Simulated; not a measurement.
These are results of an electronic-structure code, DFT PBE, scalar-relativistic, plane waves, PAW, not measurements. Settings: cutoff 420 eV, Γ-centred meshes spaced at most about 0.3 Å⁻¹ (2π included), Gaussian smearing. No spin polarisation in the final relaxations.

All energies are static (0 K, no zero-point motion).

Two relaxed structures of K₂Te:

A.

```xyz
12
Lattice="8.8551 0.0000 0.0000 0.0000 5.3759 0.0000 0.0000 0.0000 10.5922" Properties=species:S:1:pos:R:3 pbc="T T T"
K     8.6181    4.0319    8.7742
K     0.2370    1.3440    1.8180
K     4.1906    4.0319    7.1141
K     4.6645    1.3440    3.4781
K     5.7229    1.3440    9.8406
K     7.5597    4.0319    4.5445
K     3.1321    4.0319    0.7516
K     1.2954    1.3440    6.0477
Te    2.2191    1.3440    9.3658
Te    2.2085    4.0319    4.0697
Te    6.6360    4.0319    1.2264
Te    6.6466    1.3440    6.5225
```

B.

```xyz
6
Lattice="5.8716 0.0000 0.0000 -2.9358 5.0849 0.0000 0.0000 0.0000 7.8301" Properties=species:S:1:pos:R:3 pbc="T T T"
K     0.0000    0.0000    0.0000
K     0.0000    0.0000    3.9150
K     0.0000    3.3900    5.8726
K     2.9358    1.6950    1.9575
Te    0.0000    3.3900    1.9575
Te    2.9358    1.6950    5.8726
```

**Question.** Which is lower in energy, and by how much?

**Answer.** A is lower, by 37 meV/atom. A has space group Pnma (No. 62), 42.0 Å³/atom and a gap of 1.86 eV on its mesh; B has the Ni2In type, space group P6_3/mmc (No. 194), 39.0 Å³/atom and a gap of 1.43 eV. Counting Te atoms around K (those within 1.25 times the shortest such distance or 1.15 times the sum of covalent radii; a plus sign parts nearer from farther groups; a slash parts the counts of unlike sites), A has K 4/3+2 and B has K 3+2/6. The lower one is the more open, so pressure narrows the difference. In A, around K on its first site lie 3 Te at 3.63–3.69 Å, 2 Te at 4.02 Å and 10 K at 4.09–4.73 Å; K on its second site has 4 Te at 3.44–3.54 Å and 8 K at 4.02–4.36 Å; Te is surrounded by 7 K at 3.44–3.69 Å and 2 K at 4.02 Å. In B, around K on a site of symmetry -3m lie 6 Te at 3.91 Å and 8 K at 3.91–3.92 Å; K on a site of symmetry -6m2 has 3 Te at 3.39 Å, 6 K at 3.91 Å and 2 Te at 3.92 Å; around Te lie 3 K at 3.39 Å and 8 K at 3.91–3.92 Å. Both come from invented guesses. The part of the Crystallography Open Database at hand lists K2Te in space group No. 225, which no cell shown has.

Spin–orbit coupling, which can matter for Te, is left out. Kohn–Sham gaps at this level usually fall short of measured ones. The missing spin–orbit coupling can work the other way here. Cells relaxed within their symmetry can be saddle points. The Pnma cell of K2Te came from shaking the P6_3/mmc one.

Run times: of two of the runs behind this (PBE cell relaxation; inputs of 6 to 12 atoms), the shorter took 5.1 s of wall time and the longer 2.8 min, on 4 threads of Arm Neoverse V2. Launch command: `dft run input.yaml --threads 4 --pin off --max-ram 8192MiB --backend cpu --events-out ev --progress --plain --runs-dir out`. The hosts were shared, so the times are rough. The program was a development build.
